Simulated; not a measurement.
# Two self-consistent states of NiPtF6

An SCF can end in more than one state. Here NiPtF6, a known cell with an atom removed, added or exchanged, is run from each state found earlier: which lies lowest, and what else changes?

Program: an electronic-structure code. Level of theory: DFT, r2SCAN, with U_eff = 2.74 eV on Ni d, plane waves, PAW. These are calculated values, not measurements.

## Step 1: The system as given

Cell: a = 4.846 Å, b = 5.018 Å, c = 5.024 Å, α = 63.61°, β = 117.52°, γ = 122.55°. First neighbours, in Å: Ni1: 5 F at 1.87 to 2.02, 1 Pt at 2.10; Pt2: 1 F at 1.47; F3: 1 F at 1.87, 1 Ni at 2.02; F4: 1 F at 1.88, 1 Ni at 1.97; F5: 1 F at 1.75, 1 Ni at 2.02; F6: 1 F at 1.94, 1 Ni at 1.98; F7: 1 F at 1.65, 1 Ni at 1.87; F8: 1 Pt at 1.47.

Coordinates:

```cif
data_structure
_symmetry_space_group_name_H-M 'P 1'
_symmetry_Int_Tables_number 1
_cell_length_a 4.8464
_cell_length_b 5.0182
_cell_length_c 5.0237
_cell_angle_alpha 63.612
_cell_angle_beta 117.520
_cell_angle_gamma 122.546
_cell_volume 88.15
loop_
_atom_site_label
_atom_site_type_symbol
_atom_site_fract_x
_atom_site_fract_y
_atom_site_fract_z
_atom_site_occupancy
Ni1 Ni 0.47949 0.48462 0.50932 1
Pt1 Pt 0.21593 0.08313 0.82185 1
F1 F 0.88228 0.36860 0.79443 1
F2 F 0.62917 0.77018 0.76498 1
F3 F 0.79336 0.88567 0.26762 1
F4 F 0.11323 0.63978 0.24240 1
F5 F 0.36724 0.21542 0.27739 1
F6 F 0.02969 0.03177 0.01618 1
```

The states: A, no atom with a moment over 0.3 μB (no spin polarisation); B, Ni1 up, F8 down (collinear spin). Each run reads its own saved solution as saved_state.

## Step 2: Run from state A

input.yaml

```yaml
crystal:
  lattice:
    - [4.842706, -0.15744, 0.104734]
    - [-2.5577, 4.313935, -0.173236]
    - [-2.369928, 1.361365, 4.215147]
  atoms:
    - { symbol: Ni, position: [0.479486, 0.484617, 0.509317] }
    - { symbol: Pt, position: [0.215935, 0.083132, 0.821846] }
    - { symbol: F, position: [0.882279, 0.368596, 0.794426] }
    - { symbol: F, position: [0.629174, 0.770178, 0.764979] }
    - { symbol: F, position: [0.793358, 0.885665, 0.267623] }
    - { symbol: F, position: [0.113233, 0.639784, 0.242404] }
    - { symbol: F, position: [0.367243, 0.215423, 0.27739] }
    - { symbol: F, position: [0.029691, 0.031766, 0.016179] }
kpoints:
  mp_grid: { grid: [5, 5, 4], shift: [0.5, 0.5, 0.5] }
magnetization:
  spin_polarized: false
scf:
  occupations: { method: fermi_dirac, width: 0.1095 }
  lower_state_search: "off"
  max_iter: 200
hamiltonian:
  pseudopotentials: { kind: paw }
  xc: r2scan
  hubbard:
    projectors: all-electron-ortho-atomic
    sites: [{ species: Ni, l: d, u_eff: 2.74 }]
basis:
  ecutwfc: 500
  fft_grid_basis: typed
output:
  forces: true
  stress: true
  eigenvalues: true
  bader: true
  populations: true
  elf: true
  write_potential: true
  volumetric_format: npy
  dos:
    e_range: [-12, 8]
    de: 0.05
    projected: { site_lists: { F: [F], Ni: [Ni], Pt: [Pt] } }
checkpoint:
  read: saved_state
```

What it wrote, shortened:

```text
Warning: RAYON_NUM_THREADS=1 ignored (pool sized by the plan → 1); use --threads N
Ni: projections on atomic orbitals take those of the free atom [Ne] 3s2 3p6 3d8 4s2, of charge +0.00 (hamiltonian.pseudopotentials.projection_atoms); the dataset's partial waves leave at most 1.6e-6 of an orbital's norm unspanned inside its sphere
Pt: projections on atomic orbitals take those of the free atom [Kr 4d10 4f14] 5s2 5p6 5d9 6s1, of charge +0.00 (hamiltonian.pseudopotentials.projection_atoms); the dataset's partial waves leave at most 9.1e-5 of an orbital's norm unspanned inside its sphere
F: projections on atomic orbitals take those of the free atom [He] 2s2 2p5, of charge +0.00 (hamiltonian.pseudopotentials.projection_atoms); the dataset's partial waves leave at most 1.6e-8 of an orbital's norm unspanned inside its sphere
[...]
Pseudopotentials: kind: paw
Pseudopotential: Ni, paw, valence charge 18, recommended cutoff 500 eV (meta_gga), Ni.paw
Pseudopotential: Pt, paw, valence charge 18, recommended cutoff 500 eV (meta_gga), Pt.paw
Pseudopotential: F, paw, valence charge 7, recommended cutoff 500 eV (meta_gga), F.paw
Functional definition: r2SCAN
[...]
Crystal: 8 atoms, lattice volume = 88.145 Å³
Basis set: ecut = 500 eV, 2257 PW (Γ), exchange–correlation on 144×160×160 points (64 copies of the dense FFT grid, shifted against one another)
Bands: 47, of which v1, the nominal top of the filled ones, is band 39 counted from 1 (38 counted from 0)
[...]
SCF converged after 13 iterations
Free energy (F): -23219.085664 eV
[...]
E sigma→0 (E₀):  -23219.002909 eV
Entropy (-TS):   -0.165509 eV (-20.689 meV/atom)
Fermi energy:    6.762720 eV
[...]
--- Forces (eV/Å), atoms counted from 1 ---
  atom   1  Ni     3.32582101     5.52996103    -3.34711482
  atom   2  Pt    21.45474655    -6.18101421   -11.98572400
  atom   3  F     -3.89947375     2.08809389    -3.38242916
  atom   4  F     -0.68570923    -3.87677551    -2.58961373
  atom   5  F     -4.61417650    -1.22601533     3.57812480
  atom   6  F      3.13894431    -2.50040231     2.43147304
  atom   7  F      1.34750569     6.50393978     6.07436088
  atom   8  F    -20.06763032    -0.33775710     9.22086118
[...]
--- Stress (GPa, compression-positive) ---
       59.967897       5.799774     -37.012791
        5.799717      28.053805       1.128980
      -37.012768       1.128939      46.526505
  P = ⅓ Tr σ = 44.8494 GPa (448.494 kbar)
--- Band table (eV; the first three rows and the last of 50) ---
[...]
Occupation matrices written to <dir>
--- Löwdin populations: 8 sites ---
  site symbol       q [e]
     0     Ni     16.7796
     1     Pt     16.6321
     2      F      7.5060
     3      F      7.4997
     4      F      7.4859
     5      F      7.5031
     6      F      7.4139
     7      F      6.8234
  spilling = 0.004570 (of n_electrons = 78.000000)
--- Bader charges: 8 sites ---
  site symbol  charge [e]  shift [e]
     0     Ni      1.3373     0.0114
     1     Pt      1.4104     0.0026
     2      F     -0.5549     0.0011
     3      F     -0.5516     0.0015
     4      F     -0.5422     0.0007
     5      F     -0.5580     0.0014
     6      F     -0.4713     0.0024
     7      F     -0.0697     0.0069
  estimated error of the sums over rays = 3.1e-4 e
```

Run time: 2.3 min. Hardware: 1 thread of an Arm CPU, shared host; peak memory 0.8 GiB.

## Step 3: What state A looks like

Counts of states in windows (eV from the Fermi level; tetrahedra), total and projected:

```csv
from,to,total,F p,Ni d,Pt d
-7.0,-6.0,0.12,0.07,0.01,0.01
-6.0,-5.0,6.21,3.40,1.59,0.88
-5.0,-4.0,8.53,4.83,2.53,0.83
-4.0,-3.0,8.10,5.47,1.50,0.92
-3.0,-2.0,9.48,6.81,1.32,1.19
-2.0,-1.0,9.25,6.22,0.88,1.98
-1.0,0.0,2.28,1.00,0.35,0.84
0.0,1.0,4.07,1.73,1.29,0.78
1.0,2.0,1.95,0.77,0.28,0.57
2.0,3.0,0.00,0.00,0.00,0.00
3.0,4.0,0.12,0.03,0.01,0.03
4.0,5.0,1.88,0.47,0.11,0.31
```

Gathered by element (positive charge: electrons given up): Löwdin charges also hold the electrons that the projection spills.

```csv
element,atoms,Bader charge (e),Bader volume (Å³),Löwdin charge (e)
Ni,1,+1.34,8.1,+1.22
Pt,1,+1.41,16.9,+1.37
F,6,-0.56 to -0.07,4.9 to 11.9,-0.51 to +0.18
```

The Löwdin projection spills 0.5 % of the electrons and depends on the orbitals chosen; where it disagrees with Bader's partition, neither is an observable.

Occupation eigenvalues of the Hubbard shells:

```csv
atom,shell,spin,eigenvalues
Ni1,d,each,0.51 0.66 0.97 0.99 1.00
```

## Step 4: Run from state B

Changes to input.yaml since step 2:

```diff
@@ -17,3 +17,3 @@
 magnetization:
-  spin_polarized: false
+  spin_polarized: true
 scf:
```

What it wrote, shortened:

```text
Warning: RAYON_NUM_THREADS=1 ignored (pool sized by the plan → 1); use --threads N
Ni: projections on atomic orbitals take those of the free atom [Ne] 3s2 3p6 3d8 4s2, of charge +0.00 (hamiltonian.pseudopotentials.projection_atoms); the dataset's partial waves leave at most 1.6e-6 of an orbital's norm unspanned inside its sphere
Pt: projections on atomic orbitals take those of the free atom [Kr 4d10 4f14] 5s2 5p6 5d9 6s1, of charge +0.00 (hamiltonian.pseudopotentials.projection_atoms); the dataset's partial waves leave at most 9.1e-5 of an orbital's norm unspanned inside its sphere
F: projections on atomic orbitals take those of the free atom [He] 2s2 2p5, of charge +0.00 (hamiltonian.pseudopotentials.projection_atoms); the dataset's partial waves leave at most 1.6e-8 of an orbital's norm unspanned inside its sphere
band count auto-derived: 49 (N_el = 78.0; filled up to band 39; 47 by the electrons, moments and atoms)
[...]
      -35.592229       2.367870      49.552183
  P = ⅓ Tr σ = 47.4320 GPa (474.320 kbar)
--- Band table (eV; the first three rows and the last of 100) ---
[...]
Occupation matrices written to <dir>
--- Löwdin populations: 8 sites ---
  site symbol       q [e]    m [muB]
     0     Ni     16.7036     1.2936
     1     Pt     16.5918    -0.3494
     2      F      7.5410    -0.1108
     3      F      7.5444    -0.0167
     4      F      7.4966     0.0074
     5      F      7.5560    -0.0339
     6      F      7.4341    -0.2274
     7      F      6.7623    -0.4814
  spilling = 0.004747 (of n_electrons = 78.000000)
--- Bader charges: 8 sites ---
  site symbol  charge [e]  shift [e]    m [muB]
     0     Ni      1.3716     0.0115     1.2998
     1     Pt      1.4485     0.0023    -0.3557
     2      F     -0.5793     0.0010    -0.1119
     3      F     -0.5889     0.0015    -0.0225
     4      F     -0.5572     0.0008     0.0006
     5      F     -0.5979     0.0013    -0.0373
     6      F     -0.4806     0.0023    -0.2300
     7      F     -0.0163     0.0069    -0.4605
  estimated error of the sums over rays = 3.1e-4 e
```

Run time: 3.9 min. Hardware: 1 thread of an Arm CPU, shared host; peak memory 0.94 GiB.

## Step 5: What state B looks like

States per cell by energy window, from dos.tsv and pdos.tsv (tetrahedra; eV from the Fermi level):

```csv
from,to,total,up,down,F p,Ni d,Pt d
-6.0,-5.0,4.68,2.95,1.72,2.06,1.71,0.62
-5.0,-4.0,6.33,3.10,3.23,3.20,2.01,0.83
-4.0,-3.0,7.24,3.27,3.97,4.75,1.20,1.03
-3.0,-2.0,8.99,4.24,4.75,6.04,1.45,1.29
-2.0,-1.0,11.65,5.84,5.80,8.77,1.13,1.54
-1.0,0.0,5.12,2.59,2.52,3.12,0.62,1.30
0.0,1.0,1.86,1.40,0.46,0.91,0.17,0.56
1.0,2.0,2.14,1.60,0.54,1.04,0.14,0.58
2.0,3.0,1.00,0.00,1.00,0.27,0.39,0.29
3.0,4.0,1.00,0.00,1.00,0.19,0.78,0.01
```

On the mesh the valence top lies at -0.22 eV and the conduction bottom at 0.05 eV on this scale.

By element, from the tables in the log (a charge is positive for electrons lost): Löwdin charges also hold the electrons that the projection spills.

```csv
element,atoms,Bader charge (e),Bader volume (Å³),Löwdin charge (e),"Bader moment, size (μB)"
Ni,1,+1.37,8.1,+1.30,1.30
Pt,1,+1.45,16.7,+1.41,0.36
F,6,-0.60 to -0.02,4.9 to 12.0,-0.56 to +0.24,0.00 to 0.46
```

The Löwdin projection spills 0.5 % of the electrons and depends on the orbitals chosen; where it disagrees with Bader's partition, neither is an observable.

Eigenvalues of the corrected shells' occupation matrices:

```csv
atom,shell,spin,eigenvalues
Ni1,d,up,0.85 0.95 0.97 0.98 0.99
Ni1,d,down,0.18 0.32 0.96 0.99 1.00
```

The main site moments: Ni1 up, F8 down.

## Step 6: Comparison

```csv
state,free energy (meV/atom),largest site moment (μB),size of the net moment (μB/cell),gap (eV),pressure (GPa),largest force (eV/Å),SCF cycles
A,81.0,–,–,metal,44.8,25.34,13
B,0.0,1.25,0.08,0.27,47.4,24.40,14
```

**Reading.** State B lies lowest, 81.0 meV per atom under state A. They differ in kind: A is a metal, B is gapped. Spin-orbit coupling, left out here, can change that for 5d elements. The atoms are far from rest (forces to 25.3 eV/Å), so order and character hold for this geometry alone. At the same volume their pressures differ by 2.6 GPa, the state with the larger moments having the higher pressure, so it wants the larger volume. Not all runs allow spin: where it is off, the gap in energy is mostly the cost of forbidding moments, not two ends of one search.

Limits of this run: a band edge lies within two smearing widths of the Fermi level; the k mesh is coarse for a cell without a gap; atoms or cell far from equilibrium; the gap is not wide against the smearing; gaps of Fe, Co and Ni magnets can come out low on these datasets.
